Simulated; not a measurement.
Computed with an electronic-structure code, DFT PBE, scalar-relativistic, plane waves, PAW. Settings: cutoff 420 eV, Γ-centred meshes spaced at most about 0.3 Å⁻¹, and about 0.25 Å⁻¹ or finer for metals (2π included), Gaussian smearing. No spin polarisation in the final relaxations.

Temperature and zero-point effects are left out. All come from trial cells, and lower structures may exist.

Question: Which of these relaxed structures of HfAl2N3 is the lowest in energy?
A.

```
CELL_PARAMETERS angstrom
2.96498 0.00000 0.00000
-1.48249 2.56775 0.00000
0.00000 0.00000 15.78007
ATOMIC_POSITIONS crystal
Hf 0.33333 0.66667 0.83090
Hf 0.33333 0.66667 0.16910
Al 0.66667 0.33333 0.00000
Al 0.66667 0.33333 0.33907
Al 0.66667 0.33333 0.66093
Al 0.33333 0.66667 0.50000
N 0.00000 0.00000 0.73927
N 0.00000 0.00000 0.07773
N 0.00000 0.00000 0.41944
N 0.00000 0.00000 0.92227
N 0.00000 0.00000 0.26073
N 0.00000 0.00000 0.58056
```

B.

```
CELL_PARAMETERS angstrom
3.24245 0.00000 0.00000
-1.62123 2.80805 0.00000
0.00000 0.00000 15.96740
ATOMIC_POSITIONS crystal
Hf 0.66667 0.33333 0.82523
Hf 0.33333 0.66667 0.01293
Al 0.66667 0.33333 0.18571
Al 0.66667 0.33333 0.49312
Al 0.33333 0.66667 0.33932
Al 0.33333 0.66667 0.64675
N 0.66667 0.33333 0.30599
N 0.66667 0.33333 0.61343
N 0.66667 0.33333 0.95992
N 0.33333 0.66667 0.15160
N 0.33333 0.66667 0.45958
N 0.33333 0.66667 0.76641
```

C.

```
CELL_PARAMETERS angstrom
3.25007 0.00000 0.00000
-1.62504 2.81465 0.00000
0.00000 0.00000 15.98721
ATOMIC_POSITIONS crystal
Hf 0.66667 0.33333 0.50072
Hf 0.33333 0.66667 0.00072
Al 0.66667 0.33333 0.17302
Al 0.66667 0.33333 0.82558
Al 0.33333 0.66667 0.32558
Al 0.33333 0.66667 0.67302
N 0.66667 0.33333 0.29413
N 0.66667 0.33333 0.64040
N 0.66667 0.33333 0.94615
N 0.33333 0.66667 0.14039
N 0.33333 0.66667 0.44615
N 0.33333 0.66667 0.79413
```

Answer: B. It has Hf and Al ordered on wurtzite sites, space group P3m1 (No. 156); the next, C, with Hf and Al ordered on wurtzite sites, space group P6_3mc (No. 186), lies 56 meV/atom higher. Counting N atoms around Al and Hf (those within 1.25 times the shortest such distance or 1.15 times the sum of covalent radii), the lowest and the next both have Hf 4, Al 4.

These runs have no spin–orbit coupling, which can matter for Hf. Cells relaxed within their symmetry can be saddle points. Some candidate types were left out of the draw beforehand, so a known form may be missing.

Time and hardware: 3 of the runs behind this (PBE cell relaxation; inputs of 12 atoms) needed 6.4 to 11 min of wall time each, on one thread of Intel Xeon at 2.5 GHz (Skylake/Cascade Lake). Launch command: `dft run input.yaml --threads 1 --pin off --max-ram 2560MiB --backend cpu --events-out ev --progress --plain --runs-dir out`. The hosts were shared, and the program was a development build.
